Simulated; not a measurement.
Is this YSF structure a true minimum?

The structure comes from a generated guess, relaxed at this level; another structure or a mixture of phases may lie lower.

These are results of DFT PBE, scalar-relativistic, plane waves, PAW, not measurements. Plane waves to 420 eV, a k mesh through Γ of 8×8×4 on the computed 6-atom cell and Gaussian smearing (0.02 eV); no spin polarisation.

The cell below (6 atoms, space group P4/nmm (No. 129)) is relaxed within its symmetry.

```xyz
6
Lattice="3.7886 0.0000 0.0000 0.0000 3.7886 0.0000 0.0000 0.0000 6.8681" Properties=species:S:1:pos:R:3 pbc="T T T"
Y     0.0000    1.8943    5.2984
Y     1.8943    0.0000    1.5697
S     0.0000    1.8943    2.4489
S     1.8943    0.0000    4.4192
F     0.0000    0.0000    0.0000
F     1.8943    1.8943    0.0000
```

For the test a repeat of it with 12 atoms (edges 3.79, 3.79, 13.74 Å) was strained at random (σ = 1.5 % a component), the atoms were moved at random (σ = 0.05 Å), and all was relaxed again on a coarse 4×4×1 mesh (in the run’s order of axes) with 0.10 eV smearing, with no symmetry imposed.

Q: What happens?

A: It returns, within 1 meV/atom of the unmoved cell on that mesh and with the same symmetry when read at 0.1 Å (C2/m at 0.01 Å, so small strains and shifts remain). So it is stable against the distortions that fit this cell and that this random move excites. Modes that don't fit the cell aren't tested.

Wall times, where recorded: PBE single point (12 atoms), 4.6 s; PBE cell relaxation (2 runs, 6 to 12 atoms), 38 to 56 s each. They ran on one thread of Arm Neoverse V2. Launch command: `dft run input.yaml --threads 1 --pin off --max-ram 2560MiB --backend cpu --events-out ev --progress --plain --runs-dir out`. The times give a sense of scale, and aren't a controlled comparison. The hosts were shared, so the times are rough. The program was a development build.
